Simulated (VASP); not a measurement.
A run of VASP 6.6.1:

INCAR

```
SYSTEM = Te2Pt
PREC     = Accurate       ! precision mode
ENCUT    = 520            ! plane-wave cutoff, eV
EDIFF    = 1E-7           ! SCF threshold, eV
ISMEAR   = 0              ! smearing method
SIGMA    = 0.2            ! smearing width, eV
LREAL    = .False.        ! projectors in reciprocal space
LASPH    = .True.         ! aspherical terms in the spheres
NELM     = 100            ! most SCF steps
ALGO     = Normal         ! electronic algorithm
ISIF     = 2              ! what is computed and relaxed
LWAVE    = .False.        ! write WAVECAR
LCHARG   = .False.        ! write CHGCAR
GGA      = PE             ! functional
NBANDS   = 18             ! bands
```

The input KPOINTS:

```
regular mesh
0
Gamma
  4 4 4
  0 0 0
```

POSCAR

```
Te2Pt
1.0
    0.0000000000      3.3789802380      3.3789802380
    3.3789802380      0.0000000000      3.3789802380
    3.3789802380      3.3789802380      0.0000000000
Pt Te
1 2
Direct
    0.0000000000      0.0000000000      0.0000000000
    0.2500000000      0.2500000000      0.2500000000
    0.7500000000      0.7500000000      0.7500000000
```

Potentials or basis: VASP PAW PBE potentials, release 64 (Pt, Te).

Launch:

```bash
$ cat potpaw_PBE.64/Pt/POTCAR potpaw_PBE.64/Te/POTCAR > POTCAR
$ mpirun -np 1 vasp_std > vasp.out
```

Hardware: 1 thread of Intel(R) Xeon(R) Platinum 8488C (Sapphire Rapids) (shared host).

Task: How long does it take, and how much memory?

Result: Wall time 22 s on 1 thread of Intel(R) Xeon(R) Platinum 8488C (Sapphire Rapids), on a shared host, peak memory 0.2 GiB. Counts: scf iterations 15, k points 8.
